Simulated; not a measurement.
Method: DFT PBE, scalar-relativistic, plane waves, PAW. All cells share a 420 eV cutoff and Γ-centred k meshes spaced at most about 0.3 Å⁻¹ (about 0.25 or finer for metals, 2π included). No spin polarisation.

All energies are static (0 K, no zero-point motion).

Two relaxed structures of TiSnS4:

A.

```
Ti Sn S
1.0
     4.19850   -4.26123    0.00000
     4.19850    4.26123    0.00000
     0.00000    0.00000    3.67619
Ti Sn S
1 1 4
Direct
  0.50000 0.50000 0.50000
  0.00000 0.00000 0.00000
  0.68414 0.31586 0.00000
  0.20420 0.20420 0.50000
  0.79580 0.79580 0.50000
  0.31586 0.68414 0.00000
```

B.

```
Ti Sn S
1.0
     3.57381    0.00000    0.00000
    -1.78690    3.09501    0.00000
     0.00000    0.00000   13.49308
Ti Sn S
1 1 4
Direct
  0.00000 0.00000 0.00000
  0.00000 0.00000 0.50000
  0.33333 0.66667 0.10014
  0.66667 0.33333 0.89986
  0.66667 0.33333 0.38720
  0.33333 0.66667 0.61280
```

**Question.** Which form is favoured at zero pressure, and by what margin per atom?

**Answer.** B is lower, by 137 meV/atom. A has Ti and Sn ordered on rutile sites, space group Cmmm (No. 65), 21.9 Å³/atom and no gap on its mesh; B has Ti and Sn ordered on cadmium iodide sites, space group P-3m1 (No. 164), 24.9 Å³/atom and a gap of 0.51 eV. In A, around Ti lie 6 S at 2.42–2.48 Å; Sn has 4 S at 2.51 Å and 2 S at 2.69 Å; S on a site of symmetry m2m has 2 Ti at 2.42 Å and 1 Sn at 2.69 Å; 1 more site not described. In B, Ti has 6 S at 2.47 Å; around Sn lie 6 S at 2.56 Å; S on its first site is surrounded by 3 Ti at 2.47 Å; 1 more site not described. Both come from invented guesses.

Weakly bound directions are ill-defined at this level, which has no dispersion term (P-3m1), and this can change margins and order among such cells. Kohn–Sham gaps at this level usually fall short of measured ones. The zero gap of Cmmm may come from the functional, which often closes small gaps. Cells relaxed within their symmetry can be saddle points.
